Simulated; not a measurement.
Theory: DFT PBE, scalar-relativistic, plane waves, PAW. Settings: cutoff 420 eV, Γ-centred meshes spaced at most about 0.3 Å⁻¹, and about 0.25 Å⁻¹ or finer for metals (2π included), Gaussian smearing. No spin polarisation.

These are static total energies at zero pressure.

Two relaxed structures of CaZr2N2:

A.

```
Ca Zr N
1.0
     3.34512    0.00000    0.00000
    -1.67256    2.89696    0.00000
     0.00000    0.00000    8.23334
Ca Zr N
1 2 2
Direct
  0.00000 0.00000 0.00000
  0.33333 0.66667 0.67399
  0.66667 0.33333 0.32601
  0.33333 0.66667 0.19986
  0.66667 0.33333 0.80014
```

B.

```
Ca Zr N
1.0
     3.30193    0.00000    0.00000
    -1.65097    2.85956    0.00000
     0.00000    0.00000   16.88042
Ca Zr N
2 4 4
Direct
  0.00000 0.00000 0.49654
  0.00000 0.00000 0.99653
  0.33333 0.66667 0.18451
  0.66667 0.33333 0.68451
  0.33333 0.66667 0.83489
  0.66667 0.33333 0.33489
  0.33333 0.66667 0.41034
  0.66667 0.33333 0.91034
  0.00000 0.00000 0.25805
  0.00000 0.00000 0.75805
```

Question: Which would you expect to be lower, and how large is the difference?

Answer: B is lower, by 113 meV/atom. A has space group P-3m1 (No. 164), 16.0 Å³/atom and no gap on its mesh; B has space group P6_3mc (No. 186), 15.9 Å³/atom and no gap. Counting N atoms around Ca and Zr (those within 1.25 times the shortest such distance or 1.15 times the sum of covalent radii, 1.27 where that leaves under three; a slash parts the counts of unlike sites), A has Ca 6, Zr 3 and B has Ca 3, Zr 3/6. Both come from invented guesses.

Cells relaxed within their symmetry can be saddle points.
